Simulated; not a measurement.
Computed with DFT PBE, scalar-relativistic, plane waves, PAW. All cells share a 420 eV cutoff and Γ-centred k meshes spaced at most about 0.3 Å⁻¹ (about 0.25 or finer for metals, 2π included). No spin polarisation.

All energies are static (0 K, no zero-point motion).

Two forms of GeAs4 were relaxed alike.

A.

Space group I4/m (No. 87). a = 8.254 Å, b = 8.254 Å, c = 3.498 Å, α = 90.00°, β = 90.00°, γ = 90.00°
| atom | site | symmetry | x | y | z |
| --- | --- | --- | --- | --- | --- |
| Ge | 2a | 4/m.. | 0.0000 | 0.0000 | 0.0000 |
| As | 8h | m.. | 0.2162 | 0.6514 | 0.5000 |

B.

Space group Cmmm (No. 65). a = 3.514 Å, b = 10.806 Å, c = 6.893 Å, α = 90.00°, β = 90.00°, γ = 90.00°
```tsv
atom	site	symmetry	x	y	z
Ge	2c	mmm	0.5000	0.0000	0.5000
As	8n	m..	0.0000	0.3302	0.8020
```

Task: Which is lower in energy, and by how much?

Result: A is lower, by 55 meV/atom. A has space group I4/m (No. 87), 23.8 Å³/atom and no gap on its mesh; B has space group Cmmm (No. 65), 26.2 Å³/atom and no gap. A and B both hold As–As chains. The denser one is the lower, and pressure would at first widen the difference. Even the lower one lies +0.21 eV/atom against the reference forms of the elements (uncorrected), so neither is stable at this level. In A, around Ge lie 4 As at 2.66 Å; around As lie 2 As at 2.45 Å and 1 Ge at 2.66 Å. In B, Ge is surrounded by 4 As at 2.77 Å and 2 Ge at 3.51 Å; As has 2 As at 2.47 Å, 1 As at 2.73 Å and 1 Ge at 2.77 Å. Both come from invented guesses. The lowest form computed isn't among them: it has space group C2 (No. 5), 26.3 Å³/atom and lies 54 meV/atom below the best shown.

Cells relaxed within their symmetry can be saddle points. Some candidate types were left out of the draw beforehand, so a known form may be missing.
